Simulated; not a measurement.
NbS2F (Cm) at 2 levels of theory

One geometry, relaxed with PBE; plane waves with PAW potentials, scalar-relativistic. No spin polarisation. Gaps are the least over mesh and band path; pressure is positive in compression.

```xyz
4
Lattice="6.3366 -1.9158 -0.1282 6.3366 1.9158 -0.1282 -2.7916 0.0000 5.4689" Properties=species:S:1:pos:R:3 pbc="T T T"
Nb   -0.0478    0.0000    0.2069
S    11.4712    0.0000    1.7635
S     7.6677    0.0000    0.0435
F     8.5999    0.0000    4.0170
```

```csv
level,cutoff (eV),k mesh,gap (eV),pressure (GPa)
PBE,420,8×8×6,1.81,0.0
```

Task: What comes out on the same cell with r2SCAN?

Result:
```csv
level,cutoff (eV),k mesh,gap (eV),pressure (GPa)
r2SCAN,500,8×8×6,2.04,-1.0
```

The cell holds layers, chains or molecules and no dispersion correction was added, so their binding is poorly described.

The structure comes from a generated guess; another structure or a mixture of phases may lie lower.

Timing: 4 of the runs behind this (inputs of 4 atoms) took 62 s to 5.7 min of wall time each, on one thread of Arm Neoverse V1. The hosts were shared, and the program was a development build.
